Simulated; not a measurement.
Fluorite MgF2, relaxed with r2SCAN, was run under altered settings. All numbers are computed, without spin polarisation but where a row says otherwise.

```yaml
crystal:
  lattice:
    - [0.00000, 2.46134, 2.46134]
    - [2.46134, 0.00000, 2.46134]
    - [2.46134, 2.46134, 0.00000]
  atoms:
    - { symbol: Mg, position: [0.00000, 0.00000, 0.00000] }
    - { symbol: F, position: [0.25000, 0.25000, 0.25000] }
    - { symbol: F, position: [0.75000, 0.75000, 0.75000] }
```

The base run's other keys:
```yaml
kpoints:
  mp_grid: { grid: [6, 6, 6] }
hamiltonian:
  xc: pbesol
scf:
  occupations: { method: fixed }
  n_extra_bands: 4
```

It takes 6 iterations with 561 plane waves at 420 eV and 16 k points, and leaves a mean stress of +1.00 GPa. The gap over this mesh is 6.311 eV.

Outcomes, with energy and stress as changes against the base:

| setting | outcome | ΔF (meV/atom) | Δ mean stress (GPa) | gap on the mesh (eV) | iterations |
| --- | --- | --- | --- | --- | --- |
| scf.n_extra_bands: 0 | converged | 0.0 | 0.00 | 6.311 | 6 |
| basis.xc_grid: 1 | converged | +0.1 | 0.00 | 6.311 | 6 |
| magnetization.initial_magnetization: 0.5 | refused | – | – | – | – |
| scf.mixing.ndim: 2 | converged | 0.0 | 0.00 | 6.311 | 9 |
| kpoints.mp_grid.grid: [2, 4, 6] | converged, warned | +2.0 | -0.02 | 6.310 | 6 |
| hamiltonian.pseudopotentials: ultrasoft | refused | – | – | – | – |
| scf.occupations: methfessel_paxton 4 | converged | +348 | -4.54 | 6.365 | 6 |
| kpoints.mp_grid.grid: [1, 1, 8] | converged, warned | +459 | +4.85 | 6.850 | 6 |
| scf.occupations: gaussian 0.05 | converged | 0.0 | 0.00 | 6.311 | 6 |
| basis.ecutwfc: -100 | refused | – | – | – | – |
| basis.ecutwfc: 600 | converged | -3.8 | +0.04 | 6.309 | 6 |
| kpoints.mp_grid.grid: [4, 4, 4] | converged | +0.1 | -0.01 | 6.311 | 6 |
| hamiltonian.xc: b3pw | refused | – | – | – | – |

A dash marks a value that wasn't obtained or can't be compared. Stress is positive in compression. Its mean hides that meshes of lower symmetry stress the axes unequally.

- magnetization.initial_magnetization: 0.5. The input is refused before any iteration. Error: inconsistent input (scf.occupations.method, magnetization): a σ = 0 step fill (method: fixed, or a smearing width below the step floor) with no hard lock on the total moment puts the same N_el/2 bands in each spin channel, which gives a total moment of zero, but the starting moments sum to +0.5000 μB […]
- kpoints.mp_grid.grid: [2, 4, 6]. The free energy moves by +2.0 meV an atom, the mean stress by -0.02 GPa (single components by up to 0.3) and the gap on the mesh by -0.001 eV (to 6.310). The mesh breaks the crystal's symmetry, so the stress, and any force that symmetry no longer fixes, lose it too. The mesh is too coarse. Warned: symmetry narrowed by mesh.
- hamiltonian.pseudopotentials: ultrasoft. The input is refused before any iteration. Error: YAML parse error: line 14 column 29: unknown variant `uspp`, expected one of nc, nc_fr, paw, paw_fr, all_electron
- scf.occupations: methfessel_paxton 4. The free energy moves by +348 meV an atom, the mean stress by -4.54 GPa and the gap on the mesh by +0.054 eV (to 6.365). The term −TS is +591 meV an atom, of a sign that arises since this scheme's broadening is partly negative. A width of 4 eV moves electrons across a gap of 6.31 eV: this is no longer the ground state.
- kpoints.mp_grid.grid: [1, 1, 8]. The free energy moves by +459 meV an atom, the mean stress by +4.85 GPa (single components by up to 14.3) and the gap on the mesh by +0.539 eV (to 6.850). The mesh breaks the crystal's symmetry, so the stress, and any force that symmetry no longer fixes, lose it too. The gap changes mostly because other points are sampled; a mesh that misses a band edge overestimates it. The mesh is too coarse. Warned: symmetry narrowed by mesh.
- basis.ecutwfc: -100. The program doesn't start. Error: invalid value for `basis.ecutwfc`: must be finite and > 0; got -100 eV
- basis.ecutwfc: 600. 965 plane waves in place of 561. The free energy moves by -3.8 meV an atom, the mean stress by +0.04 GPa and the gap on the mesh by -0.002 eV (to 6.309). The base cutoff was converged to that degree.
- hamiltonian.xc: b3pw. The input is refused before any iteration. Error: YAML parse error: line 13 column 7: hamiltonian.xc: unknown variant `b3pw`, expected one of […]

Within 1 meV an atom, 0.1 GPa and 0.005 eV of the base stay: scf.n_extra_bands: 0; basis.xc_grid: 1; scf.mixing.ndim: 2; scf.occupations: gaussian 0.05; kpoints.mp_grid.grid: [4, 4, 4].
